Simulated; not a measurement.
CuO:

```
CELL_PARAMETERS angstrom
2.83633 0.00000 0.00000
-1.41816 2.45633 0.00000
0.00000 0.00000 2.76811
ATOMIC_POSITIONS crystal
Cu 0.00000 0.00000 0.00000
O 0.66667 0.33333 0.50000
```

Measurements of this composition are mostly on another form, of space group No. 15.

* Program: an electronic-structure code
* Task: single point
* Functional: PBE
* Potentials or basis: built-in PAW
* Cutoff: 420 eV (not typed: the program's choice for these potentials)
* k mesh: 11 × 11 × 10
* Occupations: fermi-dirac, width 0.05 eV
* Spin: no spin polarisation

On this cell: pressure -0.5 GPa; largest force under 0.003 eV/Å; band gap on the k mesh none (metal or under the smearing width).

The same run follows on a disturbed copy (atoms moved at random, drawn with an rms of 0.05 Å):

```
CELL_PARAMETERS angstrom
2.83633 0.00000 0.00000
-1.41816 2.45633 0.00000
0.00000 0.00000 2.76811
ATOMIC_POSITIONS crystal
Cu 0.01187 0.00460 0.98089
O 0.64528 0.32784 0.50761
```

**Question.** What does the disturbed cell give?

**Answer.** The energy (extrapolated to zero smearing) moves by +2.9 meV/atom; pressure 0.4 GPa; largest force 0.280 eV/Å; band gap on the k mesh none (metal or under the smearing width).

Forces in eV/Å, atoms in the order of the input:
```
Cu   0.049 -0.027  0.274
O   -0.049  0.027 -0.274
```

Stress tensor (GPa, compression positive):
```
 4.00 -0.41 -0.75
-0.41  3.65 -0.28
-0.75 -0.28 -6.39
```

Caveats: an odd number of electrons without spin polarisation forces a metal; a magnetic or distorted state may lie lower; the run has no spin polarisation; semilocal functionals often make such compounds metallic where correlation or magnetic order opens a gap, which also shifts bond lengths.

Time and hardware: of two timed runs behind this (PBE single point; inputs of 2 atoms), the shorter needed 0.87 s of wall time and the longer 4.4 s, on 2 threads of AMD EPYC 9R45 (Zen 5). Launch command: `dft run input.yaml --threads 2 --pin off --max-ram 5120MiB --backend cpu --events-out ev --progress --plain --runs-dir out`. The hosts were shared, so the times are rough. The program was a development build.
